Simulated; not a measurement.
These are results of DFT PBE, scalar-relativistic, plane waves, PAW, not measurements. Settings: cutoff 420 eV, Γ-centred meshes spaced at most about 0.3 Å⁻¹, and about 0.25 Å⁻¹ or finer for metals (2π included), Gaussian smearing. Cells run with spin keep no moment; the others have no spin polarisation.

Each guess is relaxed in cell and atoms at zero pressure, on a coarse mesh first where it starts far from rest and then on a converged one. The steps can't lower the symmetry of the start, but it can rise. Energies are static (0 K, no zero-point motion).

Two unrelaxed guesses for MgNi3Te4:

A. (collinear spin from parallel moments)

```
Mg Ni Te
1.0
     4.04144    0.00000    0.00000
    -2.02072    3.49999    0.00000
     0.00000    0.00000   13.10785
Mg Ni Te
1 3 4
Direct
  0.66667 0.33333 0.25000
  0.33333 0.66667 0.00000
  0.33333 0.66667 0.50000
  0.66667 0.33333 0.75000
  0.33333 0.66667 0.19250
  0.33333 0.66667 0.69250
  0.66667 0.33333 0.44250
  0.66667 0.33333 0.94250
```

B. (collinear spin from parallel moments)

```
Mg Ni Te
1.0
     4.32127    0.00000    0.00000
    -2.16064    3.74233    0.00000
     0.00000    0.00000   11.46515
Mg Ni Te
1 3 4
Direct
  0.00000 0.00000 0.00000
  0.00000 0.00000 0.50000
  0.00000 0.00000 0.25000
  0.00000 0.00000 0.75000
  0.33333 0.66667 0.12500
  0.33333 0.66667 0.62500
  0.66667 0.33333 0.37500
  0.66667 0.33333 0.87500
```

Question: Do they relax into the same structure? If not, which is lower?

Answer: No. B ends lower, by 62 meV/atom. A: P3m1 at 23.2 Å³/atom → P3m1 at 25.1 Å³/atom; B: P-3m1 at 23.2 Å³/atom → P-3m1 at 20.5 Å³/atom. Counting Te atoms around Mg and Ni (those within 1.25 times the shortest such distance or 1.15 times the sum of covalent radii, 1.27 where that leaves under three; a slash parts the counts of unlike sites), the end of A has Mg 4, Ni 4/5 and the end of B has Mg 6, Ni 6. End of A. Conventional cell: a = 4.355 Å, c = 12.219 Å. Mg is surrounded by 4 Te at 2.75–2.87 Å; Ni on its first site is surrounded by 5 Te at 2.54–2.64 Å; around Te on its first site lie 1 Ni at 2.63 Å and 3 Mg at 2.75 Å; 5 more sites not described. End of B. Conventional cell: a = 4.102 Å, c = 11.235 Å. Mg has 2 Ni at 2.94 Å and 6 Te at 2.95 Å; Ni on a site of symmetry -3m has 2 Ni at 2.68 Å and 6 Te at 2.68 Å; around Te on its first site lie 3 Ni at 2.65 Å and 3 Mg at 2.95 Å; 2 more sites not described.

Cells without such a test can be saddle points. Shaken at random and relaxed again, the end of B came back. These runs have no spin–orbit coupling, which can matter for Te. A magnetic state wasn't ruled out in cells without spin, among them P-3m1.
